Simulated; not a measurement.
This run works on a generated trial structure, not on a known crystal.

Input and command of a plane-wave DFT calculation:

```yaml
crystal:
  lattice:
    - [4.7156487138, 0.0, 0.0]
    - [0.0, 1.4721088639, 3.3913098569]
    - [0.0, -1.4721088639, 3.3913098569]
  atoms:
    - { symbol: Mn, position: [0.0, 0.3136064536, 0.3136064536], spin: 4.0 }
    - { symbol: Nb, position: [0.5, 0.7134055094, 0.7134055094] }
    - { symbol: B, position: [0.8088292551, 0.0175161142, 0.0175161142] }
    - { symbol: B, position: [0.1911707449, 0.0175161142, 0.0175161142] }
    - { symbol: B, position: [0.0, 0.6039223119, 0.6039223119] }
basis:
  ecutwfc: 500
kpoints:
  mp_grid: { grid: [8, 12, 12] }
  band_path:
    path:
      - [[0.0, 0.0, 0.0], [0.0, 0.5, 0.5], [0.0, 0.70289306, 0.29710694]]
      - [[0.0, 0.29710694, -0.29710694], [0.0, 0.0, 0.0], [0.5, 0.0, 0.0], [0.5, 0.29710694, -0.29710694]]
      - [[0.5, 0.70289306, 0.29710694], [0.5, 0.5, 0.5], [0.0, 0.5, 0.5]]
      - [[0.0, 0.0, 0.0], [0.0, 0.5, 0.0], [0.5, 0.5, 0.0], [0.5, 0.0, 0.0], [0.5, 0.5, 0.5]]
    npoints: 14
hamiltonian:
  xc: r2scan
scf:
  occupations: { method: gaussian, width: 0.1 }
  n_extra_bands: 12
output:
  forces: true
  stress: true
  eigenvalues: true
  populations: true
  dos: { projected: true, de: 0.02, nscf_kmesh: { grid: [10, 15, 15] } }
  bader: true
  write_density: true
  write_potential: true
  elf: true
  volumetric_format: npy
magnetization:
  spin_polarized: true
```

```bash
dft run input.yaml --threads 1 --pin off --max-ram 2560MiB --backend cpu --events-out ev --progress --plain --runs-dir out
```

Processor: Intel(R) Xeon(R) Processor @ 2.70GHz, 1 thread, on a host shared with other jobs.

Problem. How long does it run, and how much memory does it take?

Solution. About 7.6 min, peak memory 1 GiB. It solves 31 bands at 215 k points (after reduction by symmetry) with about 1201 plane waves, in 20 SCF iterations.
